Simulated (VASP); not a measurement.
# ZrH (Pm-3m) in VASP: relaxation of cell and atoms with PBE

Aim: the relaxation of cell and atoms of ZrH with PBE.

All numbers are computed with VASP 6.6.1; they aren't measurements. Logs are shortened: lines on timing, memory, paths and dates and some standing lists are left out, and cuts for length are marked.

### 1 The structure

The structure is cubic, space group Pm-3m (No. 221). Conventional cell: a = 2.919 Å, b = 2.919 Å, c = 2.919 Å, α = 90.00°, β = 90.00°, γ = 90.00°. Zr (site symmetry m-3m) is surrounded by 8 H at 2.53 Å. H (site symmetry m-3m) is surrounded by 8 Zr at 2.53 Å.

The cell was built by a generator and needn't be a form met in nature.

### 2 Relaxation of cell and atoms, PBE

Input file INCAR:

```
SYSTEM = ZrH
PREC = Normal
ENCUT = 520
EDIFF = 1E-4
ISMEAR = 0
SIGMA = 0.15
LREAL = .FALSE.
LASPH = .TRUE.
NELM = 60
ALGO = Fast
ISIF = 3
LWAVE = .FALSE.
LCHARG = .FALSE.
GGA = PE
IBRION = 2
NSW = 24
EDIFFG = -0.08
```

Input file KPOINTS:

```
Automatic mesh
0
G
  7 7 7
  0 0 0
```

Input file POSCAR:

```
ZrH
1.0
    2.9186872900      0.0000000000      0.0000000000
    0.0000000000      2.9186872900      0.0000000000
    0.0000000000      0.0000000000      2.9186872900
Zr H
1 1
Direct
    0.5000000000      0.5000000000      0.5000000000
    0.0000000000      0.0000000000      0.0000000000
```

Potentials or basis: VASP PAW PBE potentials, release 64 (Zr_sv, H).

Command:

```console
> cat potpaw_PBE.64/Zr_sv/POTCAR potpaw_PBE.64/H/POTCAR > POTCAR
> mpirun -np 1 vasp_std > vasp.out
```

OUTCAR:

```text
SYSTEM = ZrH
   PREC = Normal
   ENCUT = 520
   EDIFF = 1E-4
   ISMEAR = 0
   LREAL = .FALSE.
   LASPH = .TRUE.
   NELM = 60
   ISIF = 3
   GGA = PE
   IBRION = 2
   NSW = 24
   EDIFFG = -0.08

 ion  position               nearest neighbor table
   1  0.500  0.500  0.500-
   2  0.000  0.000  0.000-

  LATTYP: Found a simple cubic cell.
 ALAT       =     2.9186872900

  Lattice vectors:

 A1 = (   2.9186872900,   0.0000000000,   0.0000000000)
 A2 = (   0.0000000000,   2.9186872900,   0.0000000000)
 A3 = (   0.0000000000,   0.0000000000,   2.9186872900)

Analysis of symmetry for initial positions (statically):
=====================================================================
 Subroutine PRICEL returns:
 Original cell was already a primitive cell.

 Routine SETGRP: Setting up the symmetry group for a
 simple cubic supercell.

 Subroutine GETGRP returns: Found 48 space group operations
 (whereof 48 operations were pure point group operations)
 out of a pool of 48 trial point group operations.

The static configuration has the point symmetry O_h .

Analysis of symmetry for dynamics (positions and initial velocities):
=====================================================================
 Subroutine PRICEL returns:
 Original cell was already a primitive cell.

 Routine SETGRP: Setting up the symmetry group for a
 simple cubic supercell.

 Subroutine GETGRP returns: Found 48 space group operations
 (whereof 48 operations were pure point group operations)
 out of a pool of 48 trial point group operations.

The dynamic configuration has the point symmetry O_h .

 Subroutine INISYM returns: Found 48 space group operations
 (whereof 48 operations are pure point group operations),
 and found     1 'primitive' translations

----------------------------------------------------------------------------------------

                                     Primitive cell

  volume of cell :      24.8635

  direct lattice vectors                    reciprocal lattice vectors
     2.918687290  0.000000000  0.000000000     0.342619781  0.000000000  0.000000000
     0.000000000  2.918687290  0.000000000     0.000000000  0.342619781  0.000000000
     0.000000000  0.000000000  2.918687290     0.000000000  0.000000000  0.342619781

  length of vectors
     2.918687290  2.918687290  2.918687290     0.342619781  0.342619781  0.342619781

  position of ions in fractional coordinates (direct lattice)
     0.500000000  0.500000000  0.500000000
     0.000000000  0.000000000  0.000000000

  ion indices of the primitive-cell ions
   primitive index   ion index
                 1           1
                 2           2

----------------------------------------------------------------------------------------

 KPOINTS: Automatic mesh

Automatic generation of k-mesh.
 Grid dimensions read from file:
 generate k-points for:    7    7    7

 Generating k-lattice:

  Cartesian coordinates                     Fractional coordinates (reciprocal lattice)
     0.048945683  0.000000000  0.000000000     0.142857143  0.000000000  0.000000000
     0.000000000  0.048945683  0.000000000     0.000000000  0.142857143  0.000000000
     0.000000000  0.000000000  0.048945683     0.000000000  0.000000000  0.142857143

  Length of vectors
     0.048945683  0.048945683  0.048945683

  Shift w.r.t. Gamma in fractional coordinates (k-lattice)
     0.000000000  0.000000000  0.000000000

 Subroutine IBZKPT returns following result:
 ===========================================

 Found     20 irreducible k-points:

 Following reciprocal coordinates:
            Coordinates               Weight
  0.000000  0.000000  0.000000      1.000000
  0.142857  0.000000  0.000000      6.000000
  0.285714  0.000000  0.000000      6.000000
  0.428571  0.000000  0.000000      6.000000
  0.142857  0.142857  0.000000     12.000000
  0.285714  0.142857  0.000000     24.000000
[... 12 lines left out ...]
  0.428571  0.428571  0.285714     24.000000
  0.428571  0.428571  0.428571      8.000000
   k-points           NKPTS =     20   k-points in BZ     NKDIM =     20   number of bands    NBANDS=     10
   number of dos      NEDOS =    301   number of ions     NIONS =      2
   total plane-waves  NPLWV =   4096
   dimension x,y,z NGX =    16 NGY =   16 NGZ =   16
   dimension x,y,z NGXF=    32 NGYF=   32 NGZF=   32
   ions per type =               1   1
   NGX,Y,Z   is equivalent  to a cutoff of   9.11,  9.11,  9.11 a.u.
   NGXF,Y,Z  is equivalent  to a cutoff of  18.23, 18.23, 18.23 a.u.
 SYSTEM =  ZrH
   PREC   = normal    normal or accurate (medium, high low for compatibility)
   ISTART =      0    job   : 0-new  1-cont  2-samecut
   ICHARG =      2    charge: 1-file 2-atom 10-const
   ISPIN  =      1    spin polarized calculation?
   LNONCOLLINEAR =      F non collinear calculations
   LSORBIT =      F    spin-orbit coupling
   LASPH  =      T    aspherical Exc in radial PAW
   ENCUT  =  520.0 eV  38.22 Ry    6.18 a.u.   5.43  5.43  5.43*2*pi/ulx,y,z
   NELM   =     60;   NELMIN=  2; NELMDL= -5     # of ELM steps
   EDIFF  = 0.1E-03   stopping-criterion for ELM
   LREAL  =      F    real-space projection
   EDIFFG = -.8E-01   stopping-criterion for IOM
   NSW    =     24    number of steps for IOM
   IBRION =      2    ionic relax: 0-MD 1-quasi-New 2-CG
   NFREE  =      1    steps in history (QN), initial steepest desc. (CG)
   ISIF   =      3    stress and relaxation
   ISYM   =      2    0-nonsym 1-usesym 2-fastsym
   POTIM  = 0.5000    time-step for ionic-motion
   TEBEG  =    0.0;   TEEND  =   0.0 temperature during run
   PSTRESS=    0.0 pullay stress
   NELECT =      13.0000    total number of electrons
   NUPDOWN=      -1.0000    fix difference up-down
   EMIN   =  10.00;   EMAX   =-10.00  energy-range for DOS
   EFERMI =   0.00;   METHOD = LEGACY
   ISMEAR =     0;   SIGMA  =   0.15  broadening in eV -4-tet -1-fermi 0-gaus
   EFERMI_NEDOS =   21; number of points for ismear=-14 and -15
   IALGO  =     68    algorithm
   IMIX   =      4    mixing-type and parameters
     AMIX     =   0.40;   BMIX     =  1.00
     AMIX_MAG =   1.60;   BMIX_MAG =  1.00
  volume/ion in A,a.u.               =      12.43        83.89
  Fermi-wavevector in a.u.,A,eV,Ry     =   1.318869  2.492301 23.666190  1.739416
  Thomas-Fermi vector in A             =   2.448808
   LORBIT       =      0    0 simple, 1 ext, 2 COOP (PROOUT), +10 PAW based schemes
   GGA     = PE    functional components
   LHFCALC =     F    Hartree Fock is set to
   AEXX    =    0.0000 exact exchange contribution
   IVDW    =     0    specifies the selected vdW correction
   LEPSILON=     F    determine dielectric tensor
   LRPA    =     F    only Hartree local field effects (RPA)
 conjugate gradient relaxation of ions
 non-spin polarized calculation
 RMM-DIIS sequential band-by-band and
 Gauss-broadening in eV      SIGMA  =   0.15
  energy-cutoff  :      520.00
  volume of cell :       24.86
 maximum number of plane-waves:       691
   NGX = 11   NGY = 11   NGZ = 11

 number of electron      12.9999984 magnetization

 Free energy of the ion-electron system (eV)
  ---------------------------------------------------
  ext. energy  EPLUGINS =         0.00000000
  ---------------------------------------------------
  free energy    TOTEN  =       -11.46246689 eV

  energy without entropy =      -11.44772184  energy(sigma->0) =      -11.45509437

 E-fermi :   8.8077     XC(G=0): -11.2660

 val. band max:        8.7464714779   @ k =   0.4286   0.1429   0.1429
 cond. band min:       8.8090545303   @ k =   0.2857   0.2857   0.2857
 fundamental gap:      0.0625830524
 Fermi energy:         8.8076507518

 k-point     1 :       0.0000    0.0000    0.0000
  band No.  band energies     occupation
      1     -39.7779      2.00000
      2     -17.2337      2.00000
      3     -17.2337      2.00000
      4     -17.2337      2.00000
      5       0.6392      2.00000
      6       7.0147      2.00000
      7       7.0147      2.00000
      8      14.2595      0.00000
      9      14.2595      0.00000
     10      14.7911      0.00000

 k-point     2 :       0.1429    0.0000    0.0000
  band No.  band energies     occupation
      1     -39.7515      2.00000
      2     -17.4805      2.00000
      3     -17.2126      2.00000
      4     -17.2125      2.00000
      5       1.0801      2.00000
      6       7.1648      2.00000
      7       7.4502      2.00000
      8      13.3546      0.00000
      9      13.3557      0.00000
     10      15.2899      0.00000

 k-point     3 :       0.2857    0.0000    0.0000
  band No.  band energies     occupation
      1     -39.6915      2.00000
      2     -18.0048      2.00000
      3     -17.1646      2.00000
      4     -17.1646      2.00000
      5       2.2260      2.00000
      6       7.5328      2.00000
      7       7.7370      2.00000
      8      11.9464      0.00000
      9      11.9464      0.00000
     10      14.5589      0.00000

 k-point     4 :       0.4286    0.0000    0.0000
  band No.  band energies     occupation
      1     -39.6427      2.00000
      2     -18.3994      2.00000
      3     -17.1258      2.00000
      4     -17.1258      2.00000
      5       3.6628      2.00000
      6       6.5775      2.00000
      7       7.8665      2.00000
      8      11.0954      0.00000
      9      11.0954      0.00000
     10      14.5903      0.00000
[... 170 lines left out ...]
 k-point    18 :       0.4286    0.2857    0.2857
  band No.  band energies     occupation
      1     -39.4787      2.00000
      2     -18.1733      2.00000
      3     -17.7691      2.00000
      4     -17.7376      2.00000
      5       3.7411      2.00000
      6       8.0524      2.00000
      7       8.5485      1.98544
      8      11.4035      0.00000
      9      12.1946      0.00000
     10      12.4433      0.00000

 k-point    19 :       0.4286    0.4286    0.2857
  band No.  band energies     occupation
      1     -39.4329      2.00000
      2     -18.1159      2.00000
      3     -18.1087      2.00000
      4     -17.7031      2.00000
      5       3.9511      2.00000
      6       7.7773      2.00000
      7       7.9738      2.00000
      8      10.8247      0.00000
      9      11.8854      0.00000
     10      14.7936      0.00000

 k-point    20 :       0.4286    0.4286    0.4286
  band No.  band energies     occupation
      1     -39.3877      2.00000
      2     -18.0613      2.00000
      3     -18.0523      2.00000
      4     -18.0523      2.00000
      5       5.0104      2.00000
      6       6.9888      2.00000
      7       6.9888      2.00000
      8       8.7075      1.65473
      9      15.0863      0.00000
     10      15.0869      0.00000

------------------------ aborting loop because EDIFF is reached ----------------------------------------

  FORCE on cell =-STRESS in cart. coord.  units (eV):
  Direction    XX          YY          ZZ          XY          YZ          ZX
  --------------------------------------------------------------------------------------
  -------------------------------------------------------------------------------------
  Total        0.0778253      0.0778253      0.0778253      0.0000000      0.0000000     -0.0000000
  in kB        5.0149747      5.0149747      5.0149747      0.0000000      0.0000000     -0.0000000
  external PRESSURE =       5.0149747 kB  Pullay stress =       0.0000000 kB

 VOLUME and BASIS-vectors are now :
 -----------------------------------------------------------------------------
  energy-cutoff  :      520.00
  volume of cell :       24.86
      direct lattice vectors                 reciprocal lattice vectors
     2.918687290  0.000000000  0.000000000     0.342619781  0.000000000  0.000000000
     0.000000000  2.918687290  0.000000000     0.000000000  0.342619781  0.000000000
     0.000000000  0.000000000  2.918687290     0.000000000  0.000000000  0.342619781

 POSITION                                       TOTAL-FORCE (eV/Angst)
 -----------------------------------------------------------------------------------
      1.45934      1.45934      1.45934         0.000000      0.000000      0.000000
      0.00000      0.00000      0.00000         0.000000      0.000000      0.000000
 -----------------------------------------------------------------------------------
    total drift:                                0.000000      0.000000      0.000000

  FREE ENERGIE OF THE ION-ELECTRON SYSTEM (eV)
  ---------------------------------------------------
  free  energy   TOTEN  =       -11.4624668915 eV

  energy  without entropy=      -11.4477218394  energy(sigma->0) =      -11.45509437

 reached required accuracy - stopping structural energy minimisation
```

Wall time 3.4 s (1 thread of Intel Xeon Platinum 8488C (Sapphire Rapids), shared host); peak memory 0.11 GiB.

What came out:

- Free energy: -11.4625 eV
- Pressure after relaxing: 0.5 GPa
- Band gap on the k mesh: none (metal or under the smearing width)

Final structure:
```yaml
crystal:
  lattice:
    - [2.91869, 0.00000, 0.00000]
    - [0.00000, 2.91869, 0.00000]
    - [0.00000, 0.00000, 2.91869]
  atoms:
    - { symbol: Zr, position: [0.50000, 0.50000, 0.50000] }
    - { symbol: H, position: [0.00000, 0.00000, 0.00000] }
```

Caveat: the relaxation stopped at its first step, so nothing moved.
